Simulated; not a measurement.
Ordered cells of Ca(S,Se) on the rocksalt lattice and the end members CaS and CaSe in the same lattice type (23.10 and 26.13 Å³ an atom), all relaxed with r2SCAN; x is the share of Se. The cells were built from prototypes, so some may not be known phases; spin polarisation is off.

- Ca2SeS (R-3m, 4 atoms): the symmetry is R-3m (No. 166, trigonal); conventional cell a = 4.111 Å, c = 20.160 Å, 24.59 Å³ an atom. S has 6 Ca at 2.87 Å; Se has 6 Ca at 2.94 Å; Ca has 3 S at 2.87 Å and 3 Se at 2.94 Å.
- Ca2SeS (P4/mmm, 4 atoms): the symmetry is P4/mmm (No. 123, tetragonal); a = 4.115 Å, c = 5.820 Å in the conventional setting, 24.64 Å³ an atom. S has 6 Ca at 2.91 Å; Ca has 2 S at 2.91 Å and 4 Se at 2.91 Å; Se has 6 Ca at 2.91 Å; Ca has 2 Se at 2.91 Å and 4 S at 2.91 Å.

```json
{"cell": "Ca2SeS (R-3m, 4 atoms)", "x": "0.500", "energy above the end members (meV/atom)": "+7", "volume against the straight line (%)": "-0.1"}
{"cell": "Ca2SeS (P4/mmm, 4 atoms)", "x": "0.500", "energy above the end members (meV/atom)": "+16", "volume against the straight line (%)": "+0.1"}
```
The energies are static r2SCAN values for these orderings, counted from the weighted end members.

Time and hardware: 16 timed runs behind this (inputs of 2 to 4 atoms) took 1.3 to 40 s of wall time each (median 5 s), on 2 threads of Arm Neoverse V1 (where recorded). Of these: r2SCAN single point (4 runs), 2.3 to 19 s each; r2SCAN relaxation (4 runs), 5.2 to 40 s each. Each time covers all that its run computed. Some hosts were shared, and the program was a development build.
